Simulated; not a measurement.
Computed with an electronic-structure code, DFT PBE, scalar-relativistic, plane waves, PAW. All cells share a 420 eV cutoff and Γ-centred k meshes spaced about 0.3 Å⁻¹ or finer (0.25 for metals, 2π included). No spin polarisation in the final relaxations.

Temperature and zero-point effects are left out. All come from trial cells, and lower structures may exist.

Question: These unrelaxed guesses for LaLu2N3 are each relaxed within their symmetry. Order them by the energy at which they end, lowest first.
A.

```
La Lu N
1.0
     3.66000    0.00000    0.00000
    -1.83000    3.16965    0.00000
     0.00000    0.00000    8.95000
La Lu N
1 2 3
Direct
  0.00000 0.00000 0.00000
  0.66667 0.33333 0.66000
  0.33333 0.66667 0.34000
  0.00000 0.00000 0.50000
  0.66667 0.33333 0.18000
  0.33333 0.66667 0.82000
```

B.

```
La Lu N
1.0
     3.15000   -5.44500    0.00000
     3.15000    5.44500    0.00000
    -2.14304    0.00000    6.05176
La Lu N
2 4 6
Cartesian
  3.1500 3.6264 0.0000
  3.1500 -3.6264 0.0000
  -1.0715 0.0000 3.0259
  2.0785 1.7533 3.0259
  2.0785 -1.7533 3.0259
  3.1500 0.0000 0.0000
  4.2723 1.9493 1.3495
  -0.1153 1.9493 4.7022
  -0.1153 -1.9493 4.7022
  4.2723 -1.9493 1.3495
  3.2637 0.0000 4.6780
  0.8932 0.0000 1.3737
```

C.

```
La Lu N
1.0
    -1.83000    1.83000    7.75500
     1.83000   -1.83000    7.75500
     1.83000    1.83000   -7.75500
La Lu N
1 2 3
Direct
  0.00000 0.00000 0.00000
  0.66000 0.66000 0.00000
  0.34000 0.34000 0.00000
  0.50000 0.50000 0.00000
  0.83000 0.83000 0.00000
  0.17000 0.17000 0.00000
```

D.

```
La Lu N
1.0
     3.16500   -5.48500    0.00000
     3.16500    5.48500    0.00000
    -2.11300    0.00000    5.96692
La Lu N
2 4 6
Direct
  0.08800 0.91200 0.25000
  0.91200 0.08800 0.75000
  0.42200 0.57800 0.25000
  0.74500 0.25500 0.25000
  0.57800 0.42200 0.75000
  0.25500 0.74500 0.75000
  0.82300 0.65700 0.49000
  0.34300 0.17700 0.01000
  0.65700 0.82300 0.99000
  0.17700 0.34300 0.51000
  0.50000 0.00000 0.50000
  0.00000 0.50000 0.00000
```

Answer: A (ends in P-3m1, 0 meV/atom), B (ends in C2/m, 13 meV/atom), D (ends in C2/c, 24 meV/atom), C (ends in I4/mmm, 50 meV/atom).

For metals, differences of a few meV/atom aren't resolved. With atoms moved at random, P-3m1 came back. Without a clear test, and held by symmetry: C2/m, C2/c and I4/mmm. Some structure types and database cells were kept out of the candidates from the start, so a known form may be missing.

Run times: 8 of the runs behind this (PBE cell relaxation; inputs of 6 to 12 atoms) needed 25 s to 19 min of wall time each (median 2.3 min), on one thread of Intel Xeon at 2.7 GHz. Launch command: `dft run input.yaml --threads 1 --pin off --max-ram 2560MiB --backend cpu --events-out ev --progress --plain --runs-dir out`. The hosts were shared, so the times are rough. The program was a development build.
